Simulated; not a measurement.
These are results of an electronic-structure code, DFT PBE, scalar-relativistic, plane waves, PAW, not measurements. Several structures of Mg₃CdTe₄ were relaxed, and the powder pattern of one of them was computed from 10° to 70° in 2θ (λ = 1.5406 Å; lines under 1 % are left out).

Cu Kα1 powder pattern (kinematic, no thermal factors).
```tsv
2θ (°)	relative intensity
11.73	6
17.64	3
22.16	76
22.94	8
23.59	49
25.15	100
28.47	6
32.59	36
37.30	4
38.89	66
39.37	2
40.76	2
42.44	68
43.00	2
45.22	11
45.63	1
45.99	48
46.88	18
48.27	2
48.90	1
51.62	10
53.72	3
54.98	1
58.91	25
59.80	1
61.13	9
61.47	1
62.49	15
63.64	6
64.17	1
66.19	18
66.47	9
68.28	2
69.38	1
```

Task: Which structure gives it?
A.

```cif
data_structure
_symmetry_space_group_name_H-M 'P-3m1'
_symmetry_Int_Tables_number 164
_cell_length_a 4.2681
_cell_length_b 4.2681
_cell_length_c 13.8543
_cell_angle_alpha 90.000
_cell_angle_beta 90.000
_cell_angle_gamma 120.000
_cell_volume 218.56
loop_
_atom_site_label
_atom_site_type_symbol
_atom_site_symmetry_multiplicity
_atom_site_Wyckoff_symbol
_atom_site_fract_x
_atom_site_fract_y
_atom_site_fract_z
_atom_site_occupancy
Mg1 Mg 1 a 0.00000 0.00000 0.00000 1
Mg2 Mg 2 c 0.00000 0.00000 0.75221 1
Cd1 Cd 1 b 0.00000 0.00000 0.50000 1
Te1 Te 2 d 0.33333 0.66667 0.87641 1
Te2 Te 2 d 0.33333 0.66667 0.36979 1
```

B.

```cif
data_structure
_symmetry_space_group_name_H-M 'P3m1'
_symmetry_Int_Tables_number 156
_cell_length_a 4.6276
_cell_length_b 4.6276
_cell_length_c 15.0717
_cell_angle_alpha 90.000
_cell_angle_beta 90.000
_cell_angle_gamma 120.000
_cell_volume 279.52
loop_
_atom_site_label
_atom_site_type_symbol
_atom_site_symmetry_multiplicity
_atom_site_Wyckoff_symbol
_atom_site_fract_x
_atom_site_fract_y
_atom_site_fract_z
_atom_site_occupancy
Mg1 Mg 1 c 0.66667 0.33333 0.49577 1
Mg2 Mg 1 c 0.66667 0.33333 0.99993 1
Mg3 Mg 1 a 0.00000 0.00000 0.24813 1
Cd1 Cd 1 a 0.00000 0.00000 0.74992 1
Te1 Te 1 c 0.66667 0.33333 0.18740 1
Te2 Te 1 c 0.66667 0.33333 0.68338 1
Te3 Te 1 a 0.00000 0.00000 0.43545 1
Te4 Te 1 a 0.00000 0.00000 0.94003 1
```

C.

```cif
data_structure
_symmetry_space_group_name_H-M 'P-4m2'
_symmetry_Int_Tables_number 115
_cell_length_a 4.6318
_cell_length_b 4.6318
_cell_length_c 13.0195
_cell_angle_alpha 90.000
_cell_angle_beta 90.000
_cell_angle_gamma 90.000
_cell_volume 279.31
loop_
_atom_site_label
_atom_site_type_symbol
_atom_site_symmetry_multiplicity
_atom_site_Wyckoff_symbol
_atom_site_fract_x
_atom_site_fract_y
_atom_site_fract_z
_atom_site_occupancy
Mg1 Mg 2 f 0.50000 0.50000 0.25217 1
Mg2 Mg 1 d 0.00000 0.00000 0.50000 1
Cd1 Cd 1 a 0.00000 0.00000 0.00000 1
Te1 Te 2 g 0.50000 0.00000 0.37607 1
Te2 Te 2 g 0.50000 0.00000 0.87094 1
```

Result: B. Its strongest line, at 2θ = 25.15°, has d = λ/(2 sin θ) = 3.538 Å and is the (1 0 2) reflection of the conventional P3m1 cell with a = 4.628 Å, c = 15.072 Å. The others have their strongest lines at 27.3° (A); 23.6° (C).

The cells needn't be stable.
